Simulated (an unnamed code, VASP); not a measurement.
SnH5: VASP beside the unnamed code

```
Sn H
1.0
     3.94324    0.00000    0.00000
    -1.97162    3.41495    0.00000
     0.00000    0.00000    5.86782
Sn H
1 5
Direct
  0.00000 0.00000 0.50000
  0.00000 0.00000 0.20502
  0.00000 0.00000 0.79498
  0.00000 0.00000 0.00000
  0.33333 0.66667 0.00000
  0.66667 0.33333 0.00000
```

Alike in both runs: task relaxation of cell and atoms; functional PBE; k mesh 6 × 6 × 4; occupations gaussian, width 0.1 eV; no spin polarisation.

```csv
,VASP,unnamed code
version,VASP 6.6.1,unnamed code
potentials or method,"VASP PAW PBE potentials, release 64 (Sn_d, H)","scalar-relativistic, plane waves, PAW"
plane-wave cutoff (eV),600,420
valence electrons in the cell,19,19
```

|  | VASP | unnamed code | unnamed code less VASP |
| --- | --- | --- | --- |
| gap on the k mesh at the Fermi level, each at its own relaxed structure (eV) | none | none | - |
| relaxed volume (Å³/atom) | 8.42 | 8.49 | +0.069 |
| relaxed cell length with the largest relative difference (Å) | 3.128 | 3.137 | +0.0089 |
| energy change over the relaxation (meV/atom) | -267 | -267 | 0.0 |

A gap of «none» marks a metal or a gap that the smearing closes.

Caveats: the volume moved by over 15 % (VASP).

Cost of the runs:

- unnamed code: 18 s of wall time on 1 thread of an Arm Neoverse V1, started by `dft run input.yaml --threads 1 --pin off --max-ram 2048MiB --backend cpu --events-out ev --progress --plain --runs-dir out`.

Each run was timed once on a shared host, so it is rough. The unnamed code's time covers its whole relaxation, of 10 steps. The unnamed code was a development build. These times show the scale of the cost.
